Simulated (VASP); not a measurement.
PtRh:

```
Rh Pt
1.0
     0.00000    2.58333    2.58333
     2.58333    0.00000    2.58333
     2.58333    2.58333    0.00000
Rh Pt
1 1
Direct
  0.50000 0.50000 0.50000
  0.00000 0.00000 0.00000
```

The cell was built by a generator and needn't be a form met in nature.

| Quantity | Value |
| --- | --- |
| Program | VASP 6.6.1 |
| Task | relaxation of cell and atoms |
| Functional | BLYP |
| Potentials or basis | VASP PAW PBE potentials, release 64 (Rh_pv, Pt) |
| Cutoff | 600 eV |
| k mesh | 9 × 9 × 9 |
| Occupations | fermi-dirac, width 0.05 eV |
| Spin | no spin polarisation |

At the start: pressure 11.0 GPa; volume 17.24 Å³/atom.

**Question.** Where does the relaxation end?

**Answer.** Over 4 steps the energy falls by 35.0 meV/atom and the volume is 18.33 Å³/atom (+6.3 %); space group Fm-3m (No. 225, to 0.05 Å).

The path:
```csv
step,energy change (eV),largest force (eV/Å),pressure (GPa),volume (Å³)
1,0.0000,0.0000,10.98,34.48
2,0.0988,0.0000,-11.96,40.72
3,-0.0698,0.0000,-0.37,36.74
4,-0.0699,0.0000,-0.04,36.66
```

Final structure:
```
CELL_PARAMETERS angstrom
0.00000 2.63668 2.63668
2.63668 0.00000 2.63668
2.63668 2.63668 0.00000
ATOMIC_POSITIONS crystal
Rh 0.50000 0.50000 0.50000
Pt 0.00000 0.00000 0.00000
```

Caveat: the PAW data sets were made with another functional, which shifts forces and pressure a little.

The BLYP cell relaxation behind this (2 atoms in its input) took 82 s of wall time on one MPI rank of Intel Xeon 6975P-C (Granite Rapids). The command was `mpirun -np 1 vasp_std > vasp.out`. The host was shared with other jobs, which can slow a run.
